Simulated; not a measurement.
# CdF2 monolayer (1T): modes against uniaxial strain along the armchair direction, normal to a, with the width clamped

Aim: how do the optical modes of CdF2 monolayer (1T) shift and split under this strain?

Program: an electronic-structure code. Level of theory: DFT PBE, scalar-relativistic, plane waves, PAW; PAW set soft_1. Results are calculated unless marked as measured.

This is a report of a sequence of runs, with most program output left out.

## Step 1: Starting point

The cell holds 3 atoms: 1 Cd and 2 F. Its edges and angles: a = 3.350 Å, b = 3.350 Å, c = 27.600 Å, α = 90.0°, β = 90.0°, γ = 120.0°. Vacuum lies along c. The height across the vacuum is the one that the program set for its solve, not the one typed.

## Step 2: A rough relaxation first

A rough relaxation comes first, because large forces or stress need no tight tolerances yet. The program lengthens the typed cell of 20.0 Å along the normal to 27.6 Å, as its cut-off of the electrostatics needs, and moves no atom.

Input file input.yaml:

```yaml
crystal:
  lattice:
    - [3.35, 0.0, 0.0]
    - [-1.675, 2.90119, 0.0]
    - [0.0, 0.0, 20.0]
  atoms:
    - { symbol: Cd, position: [0.0, 0.0, 0.5] }
    - { symbol: F, position: [0.333333, 0.666667, 0.5475] }
    - { symbol: F, position: [0.666667, 0.333333, 0.4525] }
  periodic: [true, true, false]
kpoints:
  mp_grid: { grid: [9, 9, 1] }
hamiltonian:
  xc: pbe
  pseudopotentials: { kind: paw, paw: { folder: soft_1 } }
scf:
  occupations: { method: gaussian, width: 0.1 }
output:
  forces: true
  stress: true
  eigenvalues: true
relax:
  adjacent_minimum: "off"
  f_tol: 0.05
  max_steps: 80
  cell: { stress_2d_tol: 0.02 }
```

The run is started by

```console
$ dft run input.yaml --threads 4 --pin off --max-ram 16384MiB --backend cpu --events-out ev --progress --plain --runs-dir out
```

Run time: 8.9 s. Hardware: 4 threads of Arm Neoverse V2, shared host; peak memory 0.56 GiB.

Relaxation path:

```tsv
step	energy less that of the first step (eV)	largest force component (eV/Å)	volume (Å³)
1	0.0000	1.3893	268.24
2	-0.3284	0.2589	284.87
3	-0.3562	0.0408	293.77
4	-0.3571	0.0115	297.94
5*	-0.3793	0.0132	297.94
6	-0.3799	0.0006	301.12
7	-0.3798	0.0001	301.75
8*	-0.3812	0.0002	301.75
```

Relaxation steps marked * repeat the geometry before them on a plane-wave basis chosen anew for their cell, so energy and pressure can jump there.

Forces are held to the 12 operations that the run works with; a distortion that breaks them can't arise in this run.

```tsv
cell as run	before	after	change
a (Å)	3.350	3.553	+6.1 %
b (Å)	3.350	3.553	+6.1 %
```

The atoms that moved most (Å, along periodic axes as changes of fractional coordinates times the final cell, across vacuum about the mean position):

```tsv
atom	dx	dy	dz	length
F2	0.000	0.000	0.045	0.045
F3	0.000	0.000	-0.045	0.045
```

The relaxed structure:

```
Cd F
1.0
     3.55304    0.00000    0.00000
    -1.77652    3.07703    0.00000
     0.00000    0.00000   27.60000
Cd F
1 2
Direct
  0.00000 0.00000 0.36232
  0.33333 0.66667 0.39835
  0.66667 0.33333 0.32628
```

Numbers from this step:

| Item | Value |
| --- | --- |
| gap on the k-mesh | 3.869 eV |
| area per atom | 3.644 Å² |

The relaxation ends with a largest force component of 1.8e-4 eV/Å.

## Step 3: Relaxation

Harmonic phonons are second derivatives at a point where the forces vanish, and they are wanted at zero stress, so atoms and cell are relaxed first.

Input file input.yaml:

```yaml
crystal:
  lattice:
    - [3.5530449904, 0.0, 0.0]
    - [-1.7765224952, 3.0770272225, 0.0]
    - [0.0, 0.0, 27.6]
  atoms:
    - { symbol: Cd, position: [0.0, 0.0, 0.3623188406] }
    - { symbol: F, position: [0.3333333333, 0.6666666667, 0.398354684] }
    - { symbol: F, position: [0.6666666667, 0.3333333333, 0.3262829971] }
  periodic: [true, true, false]
kpoints:
  mp_grid: { grid: [9, 9, 1] }
hamiltonian:
  xc: pbe
  pseudopotentials: { kind: paw, paw: { folder: soft_1 } }
scf:
  occupations: { method: gaussian, width: 0.02 }
output:
  forces: true
  stress: true
  eigenvalues: true
  write_density: true
  write_potential: true
  elf: true
  volumetric_format: npy
relax:
  adjacent_minimum: "off"
  f_tol: 0.005
  max_steps: 80
  cell: { stress_2d_tol: 0.02 }
```

Elapsed: 2.9 s, on 4 threads; peak memory 0.57 GiB; 10 s of CPU time.

Little changed from the start: no atom moved by 0.005 Å and no cell edge by 0.1 %.

Electrostatic potential energy in the ac plane at fractional y = 0.000, with atoms of Cd within 0.2 Å of it. With pseudopotentials it is smooth inside the atoms' cores, unlike the true potential.

Values in eV, 24 rows by 14 columns, each cell a mean:
```
  0   0   0   0   0   0   0   0   0   0   0   0   0   0
  0   0   0   0   0   0   0   0   0   0   0   0   0   0
  0   0   0   0   0   0   0   0   0   0   0   0   0   0
  0   0   0   0   0   0   0   0   0   0   0   0   0   0
  0   0   0   0   0   0   0   0   0   0   0   0   0   0
  0   0   0   0   0   0   0   0   0   0   0   0   0   0
  0   0   0   0   0   0   0   0   0   0   0   0   0   0
  0   0   0   0   0   0   0   0   0   0   0   0   0   0
  0   0   0   0   0   0   0   0   0   0   0   0   0   0
  0   0   0   0   0   0   0   0   0   0   0   0   0   0
  0   0   0   0   0   0   0   0   0   0   0   0   0   0
  0   0   0   0   0   0   0   0   0   0   0   0   0   0
  0   0   0   0   0   0   0   0   0   0   0   0   0   0
 -2  -2  -1  -1  -1   0   0   0   0   0  -1  -1  -2  -2
-15 -14 -13 -11  -6  -4  -3  -2  -3  -4  -7 -12 -13 -14
-18 -18 -18 -16 -11  -5  -3  -3  -4  -6 -13 -17 -18 -18
 -6  -6  -4  -3  -2  -1  -1  -1  -1  -1  -2  -3  -5  -6
  0   0   0   0   0   0   0   0   0   0   0   0   0   0
  0   0   0   0   0   0   0   0   0   0   0   0   0   0
  0   0   0   0   0   0   0   0   0   0   0   0   0   0
  0   0   0   0   0   0   0   0   0   0   0   0   0   0
  0   0   0   0   0   0   0   0   0   0   0   0   0   0
  0   0   0   0   0   0   0   0   0   0   0   0   0   0
  0   0   0   0   0   0   0   0   0   0   0   0   0   0
```
Columns run along a (3.6 Å; values clipped at the 3rd and 97th percentile), rows up along c (27.6 Å). Atoms in or near the plane, at fractional coordinates: Cd at (0.00, 0.36).

Valence density in the ac plane at fractional y = 0.000, with atoms of Cd within 0.2 Å of it. It is the smooth field of the valence electrons, not physical close to the nuclei.

Values in e/Å³, 24 rows by 14 columns, each cell a mean:
```
 0  0  0  0  0  0  0  0  0  0  0  0  0  0
 0  0  0  0  0  0  0  0  0  0  0  0  0  0
 0  0  0  0  0  0  0  0  0  0  0  0  0  0
 0  0  0  0  0  0  0  0  0  0  0  0  0  0
 0  0  0  0  0  0  0  0  0  0  0  0  0  0
 0  0  0  0  0  0  0  0  0  0  0  0  0  0
 0  0  0  0  0  0  0  0  0  0  0  0  0  0
 0  0  0  0  0  0  0  0  0  0  0  0  0  0
 0  0  0  0  0  0  0  0  0  0  0  0  0  0
 0  0  0  0  0  0  0  0  0  0  0  0  0  0
 0  0  0  0  0  0  0  0  0  0  0  0  0  0
 0  0  0  0  0  0  0  0  0  0  0  0  0  0
 0  0  0  0  0  0  0  0  0  0  0  0  0  0
 0  0  0  0  0  0  0  0  0  0  0  0  0  0
 5  3  2  1  0  0  0  0  0  0  0  1  2  4
15 11  5  1  0  0  0  0  0  0  0  2  6 12
 0  0  0  0  0  0  0  0  0  0  0  0  0  0
 0  0  0  0  0  0  0  0  0  0  0  0  0  0
 0  0  0  0  0  0  0  0  0  0  0  0  0  0
 0  0  0  0  0  0  0  0  0  0  0  0  0  0
 0  0  0  0  0  0  0  0  0  0  0  0  0  0
 0  0  0  0  0  0  0  0  0  0  0  0  0  0
 0  0  0  0  0  0  0  0  0  0  0  0  0  0
 0  0  0  0  0  0  0  0  0  0  0  0  0  0
```
Columns run along a (3.6 Å), rows up along c (27.6 Å). Atoms in or near the plane, at fractional coordinates: Cd at (0.00, 0.36).

ELF in the ac plane at fractional y = 0.000, with atoms of Cd within 0.2 Å of it. It is the smooth field of the valence electrons, not physical close to the nuclei.

Ten even steps from '0' (0.00) to '9' (0.70), each cell a mean:
```
00000000000000
00000000000000
00000000000000
00000000000000
00000000000000
00000000000000
00000000000000
00000000000000
00000000000000
00000000000000
00000000000000
00000000000000
00000000000000
00000122210000
54321234321234
98531112112469
11001244420001
00000000000000
00000000000000
00000000000000
00000000000000
00000000000000
00000000000000
00000000000000
```
Columns run along a (3.6 Å), rows up along c (27.6 Å). Atoms in or near the plane, at fractional coordinates: Cd at (0.00, 0.36).

## Step 4: Tight relaxation

Phonons need small forces and stress, so the relaxation is finished with tight tolerances on 9×9×1 k points.

input.yaml: that of step 3 with these lines changed.

```diff
@@ -16,3 +16,3 @@
 scf:
-  occupations: { method: gaussian, width: 0.02 }
+  occupations: { method: fixed }
 output:
@@ -27,4 +27,4 @@
   adjacent_minimum: "off"
-  f_tol: 0.005
-  max_steps: 80
-  cell: { stress_2d_tol: 0.02 }
+  f_tol: 0.001
+  max_steps: 60
+  cell: { stress_2d_tol: 0.002 }
```

Elapsed: 4.8 s, on 4 threads; peak memory 0.57 GiB; 17 s of CPU time.

Little changed from the start: no atom moved by 0.005 Å and no cell edge by 0.1 %.

Numbers from this step:

* area per atom: 3.646 Å²

Valence density in the ac plane at fractional y = 0.333, with atoms of F within 0.2 Å of it. It is the smooth field of the valence electrons, not physical close to the nuclei.

Ten steps, logarithmic in the rise over the least value, from '0' (0.00 × 1e0 e/Å³) to '9' (5.71 × 1e0 e/Å³), each cell a mean:
```
00000000000000
00000000000000
00000000000000
00000000000000
00000000000000
00000000000000
00000000000000
00000000000000
00000000000000
00000000000000
00000000000000
00000000000000
00000000000000
01110000000000
23333211000112
33333336788643
11001246999753
00000000000000
00000000000000
00000000000000
00000000000000
00000000000000
00000000000000
00000000000000
```
Columns run along a (3.6 Å), rows up along c (27.6 Å). Atoms in or near the plane, at fractional coordinates: F at (0.67, 0.33).

Electrostatic potential energy in the ac plane at fractional y = 0.333, with atoms of F within 0.2 Å of it. With pseudopotentials it is smooth inside the atoms' cores, unlike the true potential.

Values in eV, 24 rows by 14 columns, each cell a mean:
```
 0.0  0.0  0.0  0.0  0.0  0.0  0.0  0.0  0.0  0.0  0.0  0.0  0.0  0.0
 0.0  0.0  0.0  0.0  0.0  0.0  0.0  0.0  0.0  0.0  0.0  0.0  0.0  0.0
 0.0  0.0  0.0  0.0  0.0  0.0  0.0  0.0  0.0  0.0  0.0  0.0  0.0  0.0
 0.0  0.0  0.0  0.0  0.0  0.0  0.0  0.0  0.0  0.0  0.0  0.0  0.0  0.0
 0.0  0.0  0.0  0.0  0.0  0.0  0.0  0.0  0.0  0.0  0.0  0.0  0.0  0.0
 0.0  0.0  0.0  0.0  0.0  0.0  0.0  0.0  0.0  0.0  0.0  0.0  0.0  0.0
 0.0  0.0  0.0  0.0  0.0  0.0  0.0  0.0  0.0  0.0  0.0  0.0  0.0  0.0
 0.0  0.0  0.0  0.0  0.0  0.0  0.0  0.0  0.0  0.0  0.0  0.0  0.0  0.0
 0.0  0.0  0.0  0.0  0.0  0.0  0.0  0.0  0.0  0.0  0.0  0.0  0.0  0.0
 0.0  0.0  0.0  0.0  0.0  0.0  0.0  0.0  0.0  0.0  0.0  0.0  0.0  0.0
 0.0  0.0  0.0  0.0  0.0  0.0  0.0  0.0  0.0  0.0  0.0  0.0  0.0  0.0
 0.0  0.0  0.0  0.0  0.0  0.0  0.0  0.0  0.0  0.0  0.0  0.0  0.0  0.0
 0.0  0.0  0.0  0.0  0.0  0.0  0.0  0.0 -0.1 -0.1 -0.1 -0.1  0.0  0.0
-0.5 -0.5 -0.5 -0.5 -0.5 -0.5 -0.5 -0.5 -0.5 -0.5 -0.5 -0.5 -0.5 -0.5
-4.5 -5.2 -5.7 -5.7 -4.9 -3.8 -3.1 -2.3 -2.0 -1.8 -1.9 -2.2 -2.6 -3.4
-6.8 -7.5 -7.7 -7.6 -7.2 -6.0 -4.6 -5.2 -5.6 -5.8 -5.6 -5.4 -4.7 -5.1
-1.5 -2.0 -2.3 -2.1 -1.7 -1.4 -1.9 -4.8 -5.7 -6.0 -5.8 -5.3 -3.1 -1.5
-0.1 -0.2 -0.2 -0.2 -0.1  0.0  0.1  0.1  0.0  0.0  0.0  0.0  0.1  0.0
 0.0  0.0  0.0  0.0  0.0  0.0  0.0  0.0  0.0  0.0  0.0  0.0  0.0  0.0
 0.0  0.0  0.0  0.0  0.0  0.0  0.0  0.0  0.0  0.0  0.0  0.0  0.0  0.0
 0.0  0.0  0.0  0.0  0.0  0.0  0.0  0.0  0.0  0.0  0.0  0.0  0.0  0.0
 0.0  0.0  0.0  0.0  0.0  0.0  0.0  0.0  0.0  0.0  0.0  0.0  0.0  0.0
 0.0  0.0  0.0  0.0  0.0  0.0  0.0  0.0  0.0  0.0  0.0  0.0  0.0  0.0
 0.0  0.0  0.0  0.0  0.0  0.0  0.0  0.0  0.0  0.0  0.0  0.0  0.0  0.0
```
Columns run along a (3.6 Å; values clipped at the 3rd and 97th percentile), rows up along c (27.6 Å). Atoms in or near the plane, at fractional coordinates: F at (0.67, 0.33).

ELF in the ac plane at fractional y = 0.333, with atoms of F within 0.2 Å of it. It is the smooth field of the valence electrons, not physical close to the nuclei.

Ten even steps from '_' (0.00) to '@' (0.73), each cell a mean:
```
____________________________
____________________________
____________________________
____________________________
____________________________
____________________________
____________________________
____________________________
____________________________
____________________________
____________________________
____________________________
____________________________
....::::..__________________
..::::::....________________
............--**%%%%%%##++::
..______..--##@@@@@@@@@@%%++
____________....::::::....__
____________________________
____________________________
____________________________
____________________________
____________________________
____________________________
```
Columns run along a (3.6 Å), rows up along c (27.6 Å). Atoms in or near the plane, at fractional coordinates: F at (0.67, 0.33).

The largest force component left is 0.20 meV/Å, within the tolerances set.

## Step 5: Zone-centre response at rest

The force constants come from the linear response of the density to a displacement.

The modes at rest are the reference of the series.

input.yaml, the sections that differ from step 4:

```yaml
crystal:
  lattice:
    - [3.5537328323, 0.0, 0.0]
    - [-1.7768664162, 3.0776229111, 0.0]
    - [0.0, 0.0, 27.6]
  atoms:
    - { symbol: Cd, position: [0.0, 0.0, 0.3623188406] }
    - { symbol: F, position: [0.3333333333, 0.6666666667, 0.3983411346] }
    - { symbol: F, position: [0.6666666667, 0.3333333333, 0.3262965465] }
  periodic: [true, true, false]
output:
  eigenvalues: true
phonons:
  method: dfpt
# kpoints, hamiltonian, scf: as in step 4
# relax: removed
```

Run time: 21 s. Hardware: 4 threads; peak memory 0.93 GiB; 76 s of CPU time.

This step gave:

- sum-rule residual before enforcement: 1.36e-4 eV/Å²
- point group: -3m
- highest optical mode at the zone centre (no LO-TO term): 303.8 cm⁻¹
- lowest optical zone-centre mode: 228.3 cm⁻¹

Without the LO-TO term. Patterns of degenerate modes are one choice out of their space. Modes at Γ, with each element's share of the kinetic energy:

```tsv
mode	frequency (cm⁻¹)	symmetry	Cd %	F %
1	0.0	acoustic	75	25
2	0.0	acoustic	75	25
3	0.0	acoustic	75	25
4	228.3	Eg	0	100
5	228.3	Eg	0	100
6	252.5	Eu	25	75
7	252.5	Eu	25	75
8	287.1	A1g	0	100
9	303.8	A2u	25	75
```

Displacements in mode 4 (228.3 cm⁻¹), the largest set to 1:
```
Cd1  0.00  0.00  0.00
F2   0.02  1.00  0.00
F3  -0.02 -1.00  0.00
```

Displacements in mode 8 (287.1 cm⁻¹), the largest set to 1:
```
Cd1  0.00  0.00  0.00
F2   0.00  0.00  1.00
F3   0.00  0.00 -1.00
```

Before it was imposed, the acoustic sum rule was missed by 1.4e-4 eV/Å². Small misses are needed for a sound result but don't prove that mesh and cutoff are converged. The lowest optical mode is real, 228 cm⁻¹.

## Step 6: Relaxation of a member: uniaxial strain of +5 % along the armchair direction, normal to a, with the width clamped

The cell takes a uniaxial strain of +5 % along the armchair direction, normal to a, with the width clamped. The cell is held, and the atoms relax in it.

input.yaml, the sections that differ from step 5:

```yaml
crystal:
  lattice:
    - [3.5537328323, 0.0, 0.0]
    - [-1.7768664162, 3.2315040566, 0.0]
    - [0.0, 0.0, 27.6]
  atoms:
    - { symbol: Cd, position: [0.0, 0.0, 0.3623188406] }
    - { symbol: F, position: [0.3334168035, 0.6668336069, 0.3967679401] }
    - { symbol: F, position: [0.6665831965, 0.3331663931, 0.3278697411] }
  periodic: [true, true, false]
output:
  forces: true
  stress: true
  eigenvalues: true
relax:
  adjacent_minimum: "off"
  f_tol: 0.001
  max_steps: 60
# kpoints, hamiltonian, scf: as in step 5
# phonons: removed
```

The job ended after 11 s (4 threads; peak memory 0.61 GiB; 42 s of CPU time).

The steps of the relaxation:

```tsv
step	energy less that of the first step (eV)	largest force component (eV/Å)
1	0.0000	0.0535
2	-0.0006	0.0078
3	-0.0006	0.0051
4	-0.0006	0.0015
5	-0.0006	0.0000
```

The run keeps the 4 symmetry operations that it works with, so distortions that break them were not tested.

The atoms that moved most (Å):

```tsv
atom	dx	dy	dz	length
F2	0.000	0.003	-0.010	0.011
F3	0.000	-0.003	0.010	0.011
```

Final coordinates:

```xyz
3
Lattice="3.5537 0.0000 0.0000 -1.7769 3.2315 0.0000 0.0000 0.0000 27.6000" Properties=species:S:1:pos:R:3
Cd    0.0000    0.0000   10.0000
F     0.0000    2.1581   10.9407
F     1.7769    1.0734    9.0593
```

Numbers from this step:

| Property | Result |
| --- | --- |
| gap on the k-mesh | 3.696 eV |
| area per atom | 3.828 Å² |

The largest force component left is 0.033 meV/Å.

## Step 7: Modes of this member: uniaxial strain of +5 % along the armchair direction, normal to a, with the width clamped

The zone-centre modes follow for uniaxial strain of +5 % along the armchair direction, normal to a, with the width clamped.

input.yaml, the sections that differ from step 6:

```yaml
crystal:
  lattice:
    - [3.5537328323, 0.0, 0.0]
    - [-1.7768664162, 3.2315040566, 0.0]
    - [0.0, 0.0, 27.6]
  atoms:
    - { symbol: Cd, position: [0.0, 0.0, 0.3623188406] }
    - { symbol: F, position: [0.3339190031, 0.6678380061, 0.3964019274] }
    - { symbol: F, position: [0.6660809969, 0.3321619939, 0.3282357538] }
  periodic: [true, true, false]
output:
  eigenvalues: true
phonons:
  method: dfpt
# kpoints, hamiltonian, scf: as in step 6
# relax: removed
```

Elapsed: 34 s, on 4 threads; peak memory 1 GiB; 2.1 min of CPU time.

Numbers from this step:

- sum-rule residual before enforcement: 3.15e-4 eV/Å²
- point group: 2/m
- highest optical mode at the zone centre (no LO-TO term): 291.9 cm⁻¹
- lowest optical zone-centre mode: 208.0 cm⁻¹

Without the LO-TO term. Patterns of degenerate modes are one choice out of their space. The modes at Γ (shares of kinetic energy by element, %):

```tsv
mode	frequency (cm⁻¹)	symmetry	Cd %	F %
1	0.0	acoustic	75	25
2	0.0	acoustic	75	25
3	0.0	acoustic	75	25
4	208.0	Bu	25	75
5	216.5	Ag	0	100
6	231.1	Bg	0	100
7	252.4	Au	25	75
8	274.4	Ag	0	100
9	291.9	Bu	25	75
```

Displacements in mode 4 (208.0 cm⁻¹), the largest set to 1:
```
Cd1  0.00 -0.34 -0.10
F2   0.00  1.00  0.29
F3   0.00  1.00  0.29
```

Displacements in mode 8 (274.4 cm⁻¹), the largest set to 1:
```
Cd1  0.00  0.00  0.00
F2   0.00  0.17 -1.00
F3   0.00 -0.17  1.00
```

The lowest optical mode is real, 208 cm⁻¹, and the highest lies at 291.9 cm⁻¹.

For the highest optical mode at the zone centre (no LO-TO term), step 5 gave 304 cm⁻¹; this run, with strain 5 %, gives 292 cm⁻¹ (-4 %).

(Part 1 of 2 ends here.)

[Logs are printed without paths, hosts, clocks, repeated set-up lines and the standing remarks that a program may print on its own settings, such as how far it seeks lower states.]

[Hosts, paths, dates, database ids (printed as entryN), source tags and the programs' standing remarks are cut or masked in the printed files.]
